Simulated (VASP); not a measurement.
# CrO₂: convergence, exchange constants from collinear orders

CrO₂, Fm-3m (no. 225), 24 atoms in the cell. PBEsol, DFT+U, collinear orders mapped on a Heisenberg model; PAW potentials Cr_pv, O (PBE set). VASP 6.6.1.

Wanted: order energies within 2 meV per magnetic atom.

Supercell matrix: 2, 0, 0, 0, 2, 0, 0, 0, 2; U: 6 eV on Cr d; LDAUTYPE: 2.

POSCAR:
```
CrO2
1.0
    0.0000000000      4.7661300000      4.7661300000
    4.7661300000      0.0000000000      4.7661300000
    4.7661300000      4.7661300000      0.0000000000
Cr O
8 16
Direct
    0.0000000000      0.0000000000      0.0000000000
    0.0000000000      0.0000000000      0.5000000000
    0.0000000000      0.5000000000      0.0000000000
    0.0000000000      0.5000000000      0.5000000000
    0.5000000000      0.0000000000      0.0000000000
    0.5000000000      0.0000000000      0.5000000000
    0.5000000000      0.5000000000      0.0000000000
    0.5000000000      0.5000000000      0.5000000000
    0.1250000000      0.1250000000      0.1250000000
    0.1250000000      0.1250000000      0.6250000000
    0.1250000000      0.6250000000      0.1250000000
    0.1250000000      0.6250000000      0.6250000000
    0.6250000000      0.1250000000      0.1250000000
    0.6250000000      0.1250000000      0.6250000000
    0.6250000000      0.6250000000      0.1250000000
    0.6250000000      0.6250000000      0.6250000000
    0.3750000000      0.3750000000      0.3750000000
    0.3750000000      0.3750000000      0.8750000000
    0.3750000000      0.8750000000      0.3750000000
    0.3750000000      0.8750000000      0.8750000000
    0.8750000000      0.3750000000      0.3750000000
    0.8750000000      0.3750000000      0.8750000000
    0.8750000000      0.8750000000      0.3750000000
    0.8750000000      0.8750000000      0.8750000000
```

The series start from Electronic algorithm: Normal; Density mixing: linear for magnets; Projectors in real space: false; Precision mode: Accurate; SCF threshold (eV): 1e-5; Cutoff (eV): 430; k-point spacing (1/Å): 0.5. Each series keeps the choices made before it, and each single choice may use up half of a tolerance. Times cover all steps of a run.

## Electronic algorithm

| Electronic algorithm | Order energies, largest deviation (meV per magnetic atom) | Time (s) |
|---|---|---|
| Normal | 0.0 | 290 |
| Fast | 0.0 | 358 |

Chosen: Normal; no other choice that stays within half of the tolerance saves 30 % of the time.

## Density mixing

| Density mixing | Order energies, largest deviation (meV per magnetic atom) |
|---|---|
| linear for magnets | 0.0 |
| default | 0.0 |
| AMIX 0.2, AMIX_MAG 0.8 | 0.0 |

Chosen: linear for magnets.

## Projectors in real space

| Projectors in real space | Order energies, largest deviation (meV per magnetic atom) | Time (s) |
|---|---|---|
| false | 0.0 | 290 |
| Auto | 0.0 | 436 |

Chosen: false.

## Precision mode

| Precision mode | Order energies, largest deviation (meV per magnetic atom) |
|---|---|
| Accurate | 0.0 |
| Normal | 0.0 |

Chosen: Normal; it ran faster than the first row here, though the host's load varied.

## SCF threshold (eV)

| SCF threshold (eV) | Order energies, largest deviation (meV per magnetic atom) |
|---|---|
| 0.0001 | 0.0 |
| 1e-5 | 0.0 |
| 1e-6 (reference) | 0.0 |

Chosen: 0.0001, the loosest value from which every tighter one stays within half of the tolerance.

## Cutoff (eV)

| Cutoff (eV) | Order energies, largest deviation (meV per magnetic atom) |
|---|---|
| 300 | 0.4 |
| 360 | 2.8 |
| 430 | 0.1 |
| 520 | 0.1 |
| 600 (reference) | 0.0 |

Chosen: 430.

## k-point spacing (1/Å)

| k-point spacing (1/Å) | Order energies, largest deviation (meV per magnetic atom) |
|---|---|
| 0.7 | 3.5 |
| 0.5 | 2.9 |
| 0.4 | 2.9 |
| 0.3 | 1.2 |
| 0.24 (reference) | 0.0 |

Chosen: 0.24; the next looser run is off by more than half of the tolerance, so convergence isn't shown beyond this value.

## All choices together

| Input | Order energies, largest deviation (meV per magnetic atom) |
|---|---|
| default cutoff, precision, smearing, threshold and mixing without LASPH on a coarse mesh (naive) | 6.7 |
| chosen settings | 0.2 |
| reference settings throughout | 0.0 |

The chosen settings stay within the tolerance of the reference run, but the reference itself isn't shown to be converged in: k-point spacing (1/Å).

Values of the reference run: Order energies: 0, 56.97, 101.9, 79.12 meV per magnetic atom, against the parallel order.

## The input

INCAR.step1:
```
PREC = Normal
ENCUT = 430
EDIFF = 1E-4
NELM = 200
ALGO = Normal
ISMEAR = 0
SIGMA = 0.05
LREAL = False
LASPH = True
LMAXMIX = 4
LORBIT = 11
LWAVE = False
LCHARG = False
GGA = PS
ISPIN = 2
AMIX = 0.2
BMIX = 1E-4
AMIX_MAG = 0.8
BMIX_MAG = 1E-4
LDAU = True
LDAUTYPE = 2
LDAUL = 2 -1
LDAUU = 6 0
LDAUJ = 0 0
LDAUPRINT = 1
MAGMOM = 4 4 4 4 4 4 4 4 0 0 0 0 0 0 0 0 0 0 0 0 0 0 0 0
```

INCAR.step2, as INCAR.step1 but for:
```
- MAGMOM = 4 4 4 4 4 4 4 4 0 0 0 0 0 0 0 0 0 0 0 0 0 0 0 0
+ MAGMOM = 4 4 4 4 -4 -4 -4 -4 0 0 0 0 0 0 0 0 0 0 0 0 0 0 0 0
```

INCAR.step3 to INCAR.step4 change the same tag again: MAGMOM = 4 4 -4 -4 -4 -4 4 4 0 0 0 0 0 0 0 0 0 0 0 0 0 0 0 0, 4 4 4 -4 -4 4 -4 -4 0 0 0 0 0 0 0 0 0 0 0 0 0 0 0 0.

KPOINTS:
```
Automatic mesh
0
Gamma
  5 5 5
  0 0 0
```

Commands (each step's output is kept before the next begins):
```
cat potpaw_PBE.64/Cr_pv/POTCAR potpaw_PBE.64/O/POTCAR > POTCAR
cp INCAR.step1 INCAR
mpirun -np 4 vasp_std > vasp.out
rm WAVECAR CHG
cp INCAR.step2 INCAR
mpirun -np 4 vasp_std > vasp.out
rm WAVECAR CHG
cp INCAR.step3 INCAR
mpirun -np 4 vasp_std > vasp.out
rm WAVECAR CHG
cp INCAR.step4 INCAR
mpirun -np 4 vasp_std > vasp.out
```

Limits: Some orders end metallic and others with a gap, so they differ by more than the directions of the moments, and no exchange constants are given; only collinear orders were run; these are results with U (6 eV on Cr d).

The chosen input took VASP 6.6.1 427 s on 4 cores (Intel Xeon 6975P-C (Granite Rapids)), a shared host.

## An input that fails: too few electronic steps

The electronic loop stops at its limit of 8 steps.

Changes against the starting input:
```
- NELM = 200
+ NELM = 8
```
